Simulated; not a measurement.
# Al: a trial structure relaxed

Aim: relax a trial structure of Al and see where it ends.

Program: an electronic-structure code. Level of theory: DFT PBE, scalar-relativistic, plane waves, PAW. These are calculated values, not measurements.

### Step 1. The structure to begin with

It takes space group Imma (No. 74, orthorhombic). Conventional cell: a = 4.187 Å, b = 5.080 Å, c = 6.933 Å, α = 90.00°, β = 90.00°, γ = 90.00°. Al (site symmetry 2/m) has 6 Al at 2.39 to 2.54 Å as nearest neighbours. Al (site symmetry 2/m) has 6 Al at 2.09 to 2.39 Å as nearest neighbours.

Coordinates:

```cif
data_structure
_symmetry_space_group_name_H-M 'Imma'
_symmetry_Int_Tables_number 74
_cell_length_a 4.1870
_cell_length_b 5.0796
_cell_length_c 6.9328
_cell_angle_alpha 90.000
_cell_angle_beta 90.000
_cell_angle_gamma 90.000
_cell_volume 147.45
loop_
_atom_site_label
_atom_site_type_symbol
_atom_site_symmetry_multiplicity
_atom_site_Wyckoff_symbol
_atom_site_fract_x
_atom_site_fract_y
_atom_site_fract_z
_atom_site_occupancy
Al1 Al 4 a 0.00000 0.50000 0.00000 1
Al2 Al 4 c 0.75000 0.25000 0.25000 1
```

A structure generator made this guess: 4-, 6-connected net of one element (Imma, No. 74). Its size is a rough estimate.

### Step 2. Probe: one point on a coarse mesh

The input, input.yaml:

```yaml
crystal:
  lattice:
    - [-2.09349156, 2.53980989, 3.46640556]
    - [2.09349156, -2.53980989, 3.46640556]
    - [2.09349156, 2.53980989, -3.46640556]
  atoms:
    - { symbol: Al, position: [0.0, 0.0, 0.0] }
    - { symbol: Al, position: [0.5, 0.0, 0.5] }
    - { symbol: Al, position: [0.0, 0.0, 0.5] }
    - { symbol: Al, position: [0.0, 0.5, 0.0] }
basis:
  ecutwfc: 420
kpoints:
  mp_grid: { grid: [6, 6, 6] }
hamiltonian:
  xc: pbe
scf:
  occupations: { method: gaussian, width: 0.1 }
  lower_state_search: "off"
output:
  forces: true
  stress: true
  eigenvalues: true
```

On the command line:

```console
dft run input.yaml --threads 1 --pin off --max-ram 2560MiB --backend cpu --events-out ev --progress --plain --runs-dir out
```

Log, cut to the lines that bear on the results:

```text
[...]
SCF converged after 6 iterations
Free energy (F): -2143.683235 eV
[...]
E sigma→0 (E₀):  -2143.678236 eV
Entropy (-TS):   -0.009998 eV (-2.500 meV/atom)
Fermi energy:    6.079618 eV
[...]
--- Forces (eV/Å), atoms counted from 1 ---
  atom   1  Al     0.00000000     0.00000000     0.00000000
  atom   2  Al     0.00000000     0.00000000     0.00000000
  atom   3  Al     0.00000000     0.00000000    -0.00000000
  atom   4  Al     0.00000000     0.00000000     0.00000000
[...]
--- Stress (GPa, compression-positive) ---
       62.330922       0.000000       0.000000
        0.000000      22.494658       0.000000
        0.000000       0.000000      31.632232
  P = ⅓ Tr σ = 38.8193 GPa (388.193 kbar)
--- Band table (eV; the first three rows and the last of 46) ---
  k-point 0: bands = ["-4.8445", "1.3177", "3.7145", "4.7403", "4.7662", "5.1079", "6.2047", "6.9977", "7.6635", "7.6824"]
[...]
```

Wall time 2.2 s (1 thread of Arm Neoverse V1, shared host); peak memory 0.31 GiB.

From the probe: pressure 38.8 GPa, largest force 0.00 eV/Å, gap on this mesh none (metal). A guess like this is first relaxed loosely on the coarse mesh.

### Step 3. A loose first relaxation

Edit input.yaml of step 2 so:

```diff
@@ -23 +23,6 @@
   eigenvalues: true
+relax:
+  adjacent_minimum: "off"
+  f_tol: 0.04
+  max_steps: 70
+  cell: { stress_tol: 0.4 }
```

On the command line:

```console
dft run input.yaml --threads 1 --pin off --max-ram 2560MiB --backend cpu --events-out ev --progress --plain --runs-dir out
```

Log:

```text
Warning: RAYON_NUM_THREADS=1 ignored (pool sized by the plan → 1); use --threads N
Engine: dft, aarch64-unknown-linux-gnu
Pseudopotentials: kind: paw
Pseudopotential: Al, paw, valence charge 3, recommended cutoff 420 eV (normal), Al.paw
Functional definition: PBE
  parameter kappa = 0.804
  parameter beta = 0.06672455060314922
  exchange = pbe_x(kappa = kappa, mu = beta*pi^2/3)
  correlation = pbe_c(beta = beta)
Crystal: 4 atoms, lattice volume = 73.724 Å³
Basis set: ecut = 420 eV, 1425 PW (Γ), exchange–correlation on 64×64×64 points (8 copies of the dense FFT grid, shifted against one another)
Bands: 10, of which v1, the nominal top of the filled ones, is band 6 counted from 1 (5 counted from 0)
Symmetry: 8 space group operations
Space group: Imma (ITA 74), of the structure as read, at distance tolerance 4.2e-5 Å
k-points: 46 of 216
Non-local potential: Al, projectors of the file, l = 0: 2, l = 1: 2, l = 2: 1
PAW form: soft (Blöchl's): semilocal exchange-correlation on the pseudo side does not see the compensation charge
PAW one-centre angular grid: Al, 110 points (default); XC on 64 Gauss nodes
Initial density: superposition of atomic densities (neutral atoms: chi_scale 0, normalization atom), corrected by the library's trained network
Initial wavefunctions: pseudopotential atomic-orbital guess
Functional: x = pbe(κ = 0.804, μ = 0.2195149727645171), c = pbe(β = 0.06672455060314922)
SCF iter   1: F=—  HF=-2143.683272 eV  |F-HF|=—  |Δ(HF+E_count)|=         —  Δρ=2.27e-3  dr2=4.86e-3  ethr=1.77e-3  ⟨swp⟩=6.3  Hψ=3705  notcnv=0
preconditioner: auto → Kerker (q_TF=auto, 2.016 Å⁻¹)  [metal: Δε(μ)=0.033 eV  Ē_g=6.749 eV  σ=0.100 eV  W_gap=0.19  n_scr=14 (ndim 8)  ℏωp=15.0 eV  f_vac=0.000  D(μ)=2.02/eV (n_scr^D=14)]
SCF iter   2: F=—  HF=-2143.683110 eV  |F-HF|=—  |Δ(HF+E_count)|=   1.62e-4  Δρ=1.24e-3  dr2=1.34e-3  ethr=4.05e-5  ⟨swp⟩=2.2  Hψ=980  notcnv=0
SCF iter   3: F=—  HF=-2143.683244 eV  |F-HF|=—  |Δ(HF+E_count)|=   1.34e-4  Δρ=2.09e-4  dr2=3.52e-5  ethr=1.11e-5  ⟨swp⟩=2.7  Hψ=759  notcnv=0
SCF iter   4: F=—  HF=-2143.683232 eV  |F-HF|=—  |Δ(HF+E_count)|=   1.23e-5  Δρ=4.45e-5  dr2=1.93e-6  ethr=2.93e-7  ⟨swp⟩=2.4  Hψ=720  notcnv=0
SCF iter   5: F=—  HF=-2143.683234 eV  |F-HF|=—  |Δ(HF+E_count)|=   2.78e-6  Δρ=1.45e-5  dr2=2.39e-7  ethr=1.61e-8  ⟨swp⟩=2.3  Hψ=742  notcnv=0
SCF iter   6: F=-2143.683235 eV  HF=-2143.683235 eV  |F-HF|=1.53e-9  |Δ(HF+E_count)|=   2.32e-7  Δρ=3.14e-6  dr2=1.39e-8  ethr=8.33e-10  ⟨swp⟩=5.8  Hψ=2504  notcnv=0
SCF 1 converged in 6 iterations: F = -2143.683235 eV  dr2 = 1.39e-8
relax step   1: F+E_penalty+E_count = -2143.68323471 eV  Δ(F+E_penalty+E_count) = +0.000e0 eV  max|allowed force component| = 1.381e-30 eV/Å  Δτ_max = 0.0000 Å  P = +38.819 GPa  Ω = 73.724 Å³  (6 SCF iters, dr2 threshold 1.00e-7 eV, accepted)
Crystal: 4 atoms, lattice volume = 80.498 Å³
Basis set: ecut = 420 eV, 1577 PW (Γ), exchange–correlation on 64×64×64 points (8 copies of the dense FFT grid, shifted against one another)
Initial density: handed on by an earlier stage of this run
Initial wavefunctions: those handed on with the density
iter 1 solved again at ethr=6.28e-4 eV; its pass at ethr=3.10e-3 eV (dr2=7.54e-2 eV) is discarded
SCF iter   1: F=—  HF=-2145.319086 eV  |F-HF|=—  |Δ(HF+E_count)|=         —  Δρ=6.39e-3  dr2=7.47e-2  ethr=6.28e-4  ⟨swp⟩=1.0  Hψ=3951  notcnv=0
preconditioner: auto → Kerker (q_TF=auto, 1.987 Å⁻¹)  [metal: Δε(μ)=0.038 eV  Ē_g=6.451 eV  σ=0.100 eV  W_gap=0.21  n_scr=14 (ndim 8)  ℏωp=14.3 eV  f_vac=0.000  D(μ)=1.83/eV (n_scr^D=14)]
SCF iter   2: F=—  HF=-2145.295864 eV  |F-HF|=—  |Δ(HF+E_count)|=   2.32e-2  Δρ=3.56e-3  dr2=2.39e-2  ethr=6.23e-4  ⟨swp⟩=1.0  Hψ=460  notcnv=0
SCF iter   3: F=—  HF=-2145.287479 eV  |F-HF|=—  |Δ(HF+E_count)|=   8.38e-3  Δρ=5.95e-4  dr2=6.58e-4  ethr=2.00e-4  ⟨swp⟩=2.6  Hψ=735  notcnv=0
SCF iter   4: F=—  HF=-2145.287665 eV  |F-HF|=—  |Δ(HF+E_count)|=   1.86e-4  Δρ=1.88e-4  dr2=7.40e-5  ethr=5.48e-6  ⟨swp⟩=2.5  Hψ=738  notcnv=0
SCF iter   5: F=—  HF=-2145.287690 eV  |F-HF|=—  |Δ(HF+E_count)|=   2.52e-5  Δρ=4.86e-5  dr2=2.97e-6  ethr=6.17e-7  ⟨swp⟩=2.1  Hψ=674  notcnv=0
SCF iter   6: F=-2145.287694 eV  HF=-2145.287694 eV  |F-HF|=4.68e-8  |Δ(HF+E_count)|=   3.39e-6  Δρ=6.41e-6  dr2=3.85e-8  ethr=3.33e-9  ⟨swp⟩=7.1  Hψ=3004  notcnv=0
SCF 2 converged in 6 iterations: F = -2145.287694 eV  dr2 = 3.85e-8
relax step   2: F+E_penalty+E_count = -2145.28769366 eV  Δ(F+E_penalty+E_count) = -1.604e0 eV  max|allowed force component| = 3.451e-30 eV/Å  Δτ_max = 0.0000 Å  P = +25.350 GPa  Ω = 80.498 Å³  energy of the carried Pulay correction = -2.269e-3 eV  (6 SCF iters, dr2 threshold 4.00e-7 eV, accepted)
Crystal: 4 atoms, lattice volume = 88.095 Å³
Basis set: ecut = 420 eV, 1731 PW (Γ), exchange–correlation on 64×64×64 points (8 copies of the dense FFT grid, shifted against one another)
iter 1 solved again at ethr=5.30e-4 eV; its pass at ethr=3.10e-3 eV (dr2=6.36e-2 eV) is discarded
SCF iter   1: F=—  HF=-2146.407193 eV  |F-HF|=—  |Δ(HF+E_count)|=         —  Δρ=5.46e-3  dr2=6.30e-2  ethr=5.30e-4  ⟨swp⟩=1.0  Hψ=3982  notcnv=0
preconditioner: auto → Kerker (q_TF=auto, 1.957 Å⁻¹)  [metal: Δε(μ)=0.096 eV  Ē_g=6.170 eV  σ=0.100 eV  W_gap=0.46  n_scr=14 (ndim 8)  ℏωp=13.7 eV  f_vac=0.000  D(μ)=1.94/eV (n_scr^D=14)]
SCF iter   2: F=—  HF=-2146.387920 eV  |F-HF|=—  |Δ(HF+E_count)|=   1.93e-2  Δρ=3.08e-3  dr2=2.07e-2  ethr=5.25e-4  ⟨swp⟩=1.0  Hψ=460  notcnv=0
SCF iter   3: F=—  HF=-2146.380863 eV  |F-HF|=—  |Δ(HF+E_count)|=   7.06e-3  Δρ=5.28e-4  dr2=5.96e-4  ethr=1.72e-4  ⟨swp⟩=2.7  Hψ=751  notcnv=0
SCF iter   4: F=—  HF=-2146.381097 eV  |F-HF|=—  |Δ(HF+E_count)|=   2.34e-4  Δρ=1.79e-4  dr2=8.34e-5  ethr=4.96e-6  ⟨swp⟩=2.6  Hψ=736  notcnv=0
SCF iter   5: F=—  HF=-2146.381142 eV  |F-HF|=—  |Δ(HF+E_count)|=   4.54e-5  Δρ=4.63e-5  dr2=2.78e-6  ethr=6.95e-7  ⟨swp⟩=2.2  Hψ=712  notcnv=0
SCF iter   6: F=-2146.381146 eV  HF=-2146.381146 eV  |F-HF|=9.25e-8  |Δ(HF+E_count)|=   3.54e-6  Δρ=6.51e-6  dr2=5.08e-8  ethr=3.33e-9  ⟨swp⟩=7.2  Hψ=2925  notcnv=0
SCF 3 converged in 6 iterations: F = -2146.381146 eV  dr2 = 5.08e-8
relax step   3: F+E_penalty+E_count = -2146.38114561 eV  Δ(F+E_penalty+E_count) = -1.093e0 eV  max|allowed force component| = 2.958e-31 eV/Å  Δτ_max = 0.0000 Å  P = +14.997 GPa  Ω = 88.095 Å³  energy of the carried Pulay correction = -4.588e-3 eV  (6 SCF iters, dr2 threshold 4.00e-7 eV, accepted)
[... 11 lines left out ...]
relax step   4: F+E_penalty+E_count = -2147.03944246 eV  Δ(F+E_penalty+E_count) = -6.583e-1 eV  max|allowed force component| = 2.958e-31 eV/Å  Δτ_max = 0.0000 Å  P = +7.767 GPa  Ω = 95.748 Å³  energy of the carried Pulay correction = -6.730e-3 eV  (6 SCF iters, dr2 threshold 4.00e-7 eV, accepted)
[... 11 lines left out ...]
relax step   5: F+E_penalty+E_count = -2147.34566115 eV  Δ(F+E_penalty+E_count) = -3.062e-1 eV  max|allowed force component| = 1.849e-32 eV/Å  Δτ_max = 0.0000 Å  P = +2.902 GPa  Ω = 103.267 Å³  energy of the carried Pulay correction = -8.659e-3 eV  (6 SCF iters, dr2 threshold 4.00e-7 eV, accepted)
[... 11 lines left out ...]
relax step   6: F+E_penalty+E_count = -2147.43682403 eV  Δ(F+E_penalty+E_count) = -9.116e-2 eV  max|allowed force component| = 1.479e-31 eV/Å  Δτ_max = 0.0000 Å  P = +0.539 GPa  Ω = 108.069 Å³  energy of the carried Pulay correction = -9.824e-3 eV  (6 SCF iters, dr2 threshold 4.00e-7 eV, accepted)
[... 10 lines left out ...]
relax step   7: F+E_penalty+E_count = -2147.44282734 eV  Δ(F+E_penalty+E_count) = -6.003e-3 eV  max|allowed force component| = 9.861e-31 eV/Å  Δτ_max = 0.0000 Å  P = -0.005 GPa  Ω = 109.327 Å³  energy of the carried Pulay correction = -1.013e-2 eV  (5 SCF iters, dr2 threshold 4.00e-7 eV, accepted)
[... 11 lines left out ...]
relax step   8: F+E_penalty+E_count = -2147.53803212 eV  Δ(F+E_penalty+E_count) = -9.520e-2 eV  max|allowed force component| = 2.958e-31 eV/Å  Δτ_max = 0.0000 Å  P = +0.538 GPa  Ω = 109.327 Å³  stress off target by 9.79e-1 GPa  SCF on the basis re-selected at this cell (its energy is not comparable with the rows above)  (6 SCF iters)
[... 11 lines left out ...]
relax step   9: F+E_penalty+E_count = -2147.54209915 eV  Δ(F+E_penalty+E_count) = -4.067e-3 eV  max|allowed force component| = 3.467e-32 eV/Å  Δτ_max = 0.0000 Å  P = +0.038 GPa  Ω = 110.695 Å³  energy of the carried Pulay correction = -3.068e-4 eV  (5 SCF iters, dr2 threshold 4.00e-7 eV, accepted)
Basis set: ecut = 420 eV, 2109 PW (Γ), exchange–correlation on 80×80×80 points (8 copies of the dense FFT grid, shifted against one another)
iter 1 solved again at ethr=1.96e-7 eV; its pass at ethr=3.10e-3 eV (dr2=2.35e-5 eV) is discarded
SCF iter   1: F=—  HF=-2147.542457 eV  |F-HF|=—  |Δ(HF+E_count)|=         —  Δρ=1.29e-5  dr2=1.64e-7  ethr=1.96e-7  ⟨swp⟩=3.3  Hψ=5008  notcnv=0
preconditioner: auto → Kerker (q_TF=auto, 1.884 Å⁻¹)  [metal: Δε(μ)=0.014 eV  Ē_g=5.504 eV  σ=0.100 eV  W_gap=0.08  n_scr=14 (ndim 8)  ℏωp=12.2 eV  f_vac=0.000  D(μ)=1.81/eV (n_scr^D=14)]
SCF iter   2: F=—  HF=-2147.542421 eV  |F-HF|=—  |Δ(HF+E_count)|=   3.59e-5  Δρ=7.58e-6  dr2=6.81e-8  ethr=1.36e-9  ⟨swp⟩=2.3  Hψ=736  notcnv=0
SCF iter   3: F=—  HF=-2147.542421 eV  |F-HF|=—  |Δ(HF+E_count)|=   2.41e-7  Δρ=1.63e-6  dr2=9.32e-9  ethr=5.67e-10  ⟨swp⟩=2.2  Hψ=722  notcnv=0
SCF iter   4: F=-2147.542421 eV  HF=-2147.542421 eV  |F-HF|=1.64e-9  |Δ(HF+E_count)|=   1.29e-8  Δρ=6.69e-7  dr2=1.57e-9  ethr=2.13e-11  ⟨swp⟩=5.8  Hψ=2089  notcnv=0
SCF 10 converged in 4 iterations: F = -2147.542421 eV  dr2 = 1.57e-9
relax step  10: F+E_penalty+E_count = -2147.54242112 eV  Δ(F+E_penalty+E_count) = -3.220e-4 eV  max|allowed force component| = 8.628e-32 eV/Å  Δτ_max = 0.0000 Å  P = +0.040 GPa  Ω = 110.695 Å³  stress off target by 1.21e-1 GPa  SCF on the basis re-selected at this cell (its energy is not comparable with the rows above)  (4 SCF iters)
basis re-selected at this cell: Δ(F+E_penalty+E_count) = -3.220e-4 eV, ΔP = +0.002 GPa vs the last step (what re-selecting the basis moved, of the pressure what is left beyond the Pulay correction that the steps carried, after the strain that the cell walked since its last selection, with what the two solves' SCF thresholds leave and, on support functions, any second-order correction that the steps lacked; it is no measure of the basis error at this ecutwfc). The dense FFT grid was sized anew with the basis: this SCF ran on 40×40×40 points, the steps before it on 36×36×36, so part of this shift can come from that change (see relax.cell in the input reference). This SCF's stress stands 1.21e-1 GPa from its target on what of the cell is left free (relax.cell.stress_tol is 4.00e-1 GPa) and its largest allowed force component is 8.63e-32 eV/Å (relax.f_tol is 4.00e-2 eV/Å): within both
SCF converged after 4 iterations
Free energy (F): -2147.542421 eV
Harris-Foulkes:  -2147.542421 eV  (|F-HF|=1.64e-9)
Internal energy: -2147.533381 eV  (E = F + TS)
E sigma→0 (E₀):  -2147.537901 eV
Entropy (-TS):   -0.009040 eV (-2.260 meV/atom)
Fermi energy:    2.916811 eV
--- Per-component energies (eV) ---
  E_band       = -8.075650
  E_kinetic    = 82.409272
  E_local      = -59.690041  (includes V_loc(G=0)·N_el)
  E_nonlocal   = 43.686037
  E_hartree    = 24.281499
  E_xc         = -153.229427
  E_vxc        = -108.087568  (∫ρ·V_xc dr)
  E_paw        = -1869.647195  (= ΣΔE_a)
  E_vpaw       = -14.956664  (= ΣTr[D̂ρ^β])
  E_aug_tail   = -0.000008  (compensation charges beyond the density's cutoff)
  E_ewald      = -215.343518
  E_smearing   = -0.009040  (= −TS)
  E_closure    = -0.000000  (closes the sum)
  Σ components = -2147.542421   (vs F -2147.542421, Δ=0.00e0)
--- Forces (eV/Å), atoms counted from 1 ---
  atom   1  Al     0.00000000     0.00000000     0.00000000
  atom   2  Al     0.00000000     0.00000000     0.00000000
  atom   3  Al    -0.00000000     0.00000000    -0.00000000
  atom   4  Al     0.00000000     0.00000000     0.00000000
  max |Σ_I F_I| component: 9.86e-32 eV/Å
--- Stress (GPa, compression-positive) ---
        0.121336       0.000000       0.000000
        0.000000      -0.016462       0.000000
        0.000000       0.000000       0.015395
  P = ⅓ Tr σ = 0.0401 GPa (0.401 kbar)
--- Band table (eV; the first three rows and the last of 46) ---
  k-point 0: bands = ["-5.8640", "-0.8648", "1.6661", "1.6668", "1.6923", "1.9866", "1.9952", "2.0109", "4.3595", "4.3817"]
  k-point 1: bands = ["-5.6436", "-1.5527", "0.6767", "0.6803", "1.6280", "2.0387", "3.3123", "3.3200", "4.0656", "4.6154"]
  k-point 2: bands = ["-5.0024", "-2.7876", "-0.0345", "-0.0330", "1.1954", "1.6752", "4.8585", "4.8657", "4.8993", "5.3650"]
  k-point 45: bands = ["-4.0167", "-4.0055", "-0.2799", "-0.2526", "1.1923", "1.1934", "5.7422", "5.7553", "6.5652", "6.5683"]
--- Relaxed structure (8 steps of the walk, 8 accepted, 2 SCFs on fresh bases) ---
  F+E_penalty+E_count = -2147.54242112 eV   max|allowed force component| = 8.628e-32 eV/Å   (the final SCF, on the basis selected at the relaxed cell)
  cell:  # Å, volume = 110.6947 Å³
    - [-2.6895215278438718, 2.696980942519704, 3.8151694094133886]
    - [2.6895215278438718, -2.696980942519704, 3.8151694094133886]
    - [2.6895215278438718, 2.696980942519704, -3.8151694094133886]
  atoms:
    - { symbol: Al, position: [3.488326819383513e-35, -1.3863343728299883e-35, -4.756177302928975e-35] }
    - { symbol: Al, position: [0.5, -4.16432718274695e-35, 0.5] }
    - { symbol: Al, position: [0.0, 0.0, 0.5] }
    - { symbol: Al, position: [0.0, 0.5, 0.0] }
```

It took 29 s on 1 thread of Arm Neoverse V1, shared host; peak memory 0.37 GiB.

The steps of the relaxation:

```csv
step,energy from step 1 (eV/cell),largest force component (eV/Å),pressure (GPa),volume (Å³)
1,0.0000,0.0000,38.82,73.72
2,-1.6045,0.0000,25.35,80.50
3,-2.6979,0.0000,15.00,88.10
4,-3.3562,0.0000,7.77,95.75
5,-3.6624,0.0000,2.90,103.27
6,-3.7536,0.0000,0.54,108.07
7,-3.7596,0.0000,-0.01,109.33
8,-3.8548,0.0000,0.54,109.33
9,-3.8589,0.0000,0.04,110.69
10,-3.8592,0.0000,0.04,110.69
```

Step 1 is the start. Steps 8, 10 each repeat the geometry before them on a plane-wave basis chosen anew, so the energy can jump there without any move.

Lengths and angles in the start's conventional setting:

|  | before | after | change |
| --- | --- | --- | --- |
| a (Å) | 4.187 | 5.379 | +28.5 % |
| b (Å) | 5.080 | 5.394 | +6.2 % |
| c (Å) | 6.933 | 7.630 | +10.1 % |
| volume (Å³/atom) | 18.43 | 27.67 | +50.1 % |
| shortest distance (Å) | 2.093 | 2.690 | +28.5 % |
| space group (0.01 Å) | Imma | Imma | same |

The run keeps the 8 symmetry operations of the start, so it could not have lowered the symmetry.

(Part 1 of 2 ends here.)
